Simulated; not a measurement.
Theory: DFT PBE, scalar-relativistic, plane waves, PAW. Cutoff 420 eV, Γ-centred meshes of about 0.25 Å⁻¹ or finer for metals and 0.3 Å⁻¹ for insulators (2π included), Gaussian smearing. These runs have no spin polarisation.

A search over trial structures of MgTi₂N₂ gave this relaxed cell.

```cif
data_structure
_symmetry_space_group_name_H-M 'I4/mmm'
_symmetry_Int_Tables_number 139
_cell_length_a 2.9931
_cell_length_b 2.9931
_cell_length_c 13.0733
_cell_angle_alpha 90.000
_cell_angle_beta 90.000
_cell_angle_gamma 90.000
_cell_volume 117.12
loop_
_atom_site_label
_atom_site_type_symbol
_atom_site_symmetry_multiplicity
_atom_site_Wyckoff_symbol
_atom_site_fract_x
_atom_site_fract_y
_atom_site_fract_z
_atom_site_occupancy
Mg1 Mg 2 b 0.50000 0.50000 0.00000 1
Ti1 Ti 4 e 0.00000 0.00000 0.17489 1
N1 N 4 e 0.50000 0.50000 0.16642 1
```

Question: Does it survive phonon and random-displacement tests?

Answer: As far as tested, yes. The phonons at Γ show no imaginary mode. (Phonon run: 14×14×14 k mesh, Gaussian smearing of 0.10 eV.) After random moves of the atoms it relaxes back. Other q points weren't tested. The optical modes at Γ run from 182 to 528 cm⁻¹. Mg has 2 N at 2.18 Å, 4 Mg at 2.99 Å and 8 Ti at 3.12 Å; around Ti lie 5 N at 2.07–2.12 Å, 8 Ti at 2.89–2.99 Å and 4 Mg at 3.12 Å; N is surrounded by 5 Ti at 2.07–2.12 Å and 1 Mg at 2.18 Å.

Phonons of metals hang on the k mesh and the smearing.

Wall-clock times, where recorded: PBE cell relaxation (5 atoms), 41 s on one thread; PBE phonon run, 3.1 min on 3 threads. They ran on Intel Xeon 6975P-C (Granite Rapids). Launch command of the longer: `dft run input.yaml --threads 3 --pin off --max-ram 7680MiB --backend cpu --events-out ev --progress --plain --runs-dir out`. This isn't a like-for-like benchmark. The hosts were shared with other jobs. The program was a development build.
